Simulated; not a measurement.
A simulated pattern of a form of Zn3CdSe4. Kinematic powder pattern with Cu Kα radiation (1.5418 Å), neutral-atom form factors and the Lorentz–polarisation factor, no thermal motion; peaks from 8° to 90° over 1 % of the strongest.

```tsv
2θ (°)	d (Å)	I (%)
26.41	3.375	100
27.54	3.239	1.8
34.29	2.615	1.0
35.15	2.553	2.3
43.76	2.069	25
43.83	2.066	49
51.84	1.764	29
51.96	1.760	15
63.61	1.463	7.5
63.83	1.458	3.8
70.12	1.342	5.5
70.22	1.340	11
80.45	1.194	15
80.60	1.192	7.5
86.43	1.126	6.2
86.53	1.125	3.2
86.72	1.123	3.2
```

The cell is a computed one, relaxed with DFT PBE, scalar-relativistic, plane waves, PAW, from a structure search; it needn't be the ground state.

Problem. Which cell and structure give it?

Solution. Space group I-42m (No. 121), tetragonal, a = 5.851 Å, c = 11.667 Å. Around Zn on a site of symmetry -4 lie 4 Se at 2.50 Å; Zn on a site of symmetry -42m has 4 Se at 2.48 Å; Cd is surrounded by 4 Se at 2.66 Å; Se has 3 Zn at 2.48–2.50 Å and 1 Cd at 2.66 Å.

```cif
data_structure
_symmetry_space_group_name_H-M 'I-42m'
_symmetry_Int_Tables_number 121
_cell_length_a 5.8508
_cell_length_b 5.8508
_cell_length_c 11.6667
_cell_angle_alpha 90.000
_cell_angle_beta 90.000
_cell_angle_gamma 90.000
_cell_volume 399.38
loop_
_atom_site_label
_atom_site_type_symbol
_atom_site_symmetry_multiplicity
_atom_site_Wyckoff_symbol
_atom_site_fract_x
_atom_site_fract_y
_atom_site_fract_z
_atom_site_occupancy
Zn1 Zn 4 d 0.50000 0.00000 0.25000 1
Zn2 Zn 2 b 0.50000 0.50000 0.00000 1
Cd1 Cd 2 a 0.00000 0.00000 0.00000 1
Se1 Se 8 i 0.73672 0.26328 0.13066 1
```

This is the computed cell; others can give like lines.

One of the runs behind this, the PBE cell relaxation (8 atoms in its input), took 2.5 min of wall time on one thread of Intel Xeon 6975P-C (Granite Rapids), with a peak memory of 0.93 GiB. Command: `dft run input.yaml --threads 1 --pin off --max-ram 2560MiB --backend cpu --events-out ev --progress --plain --runs-dir out`. The host was shared, so the time is rough. The program was a development build.
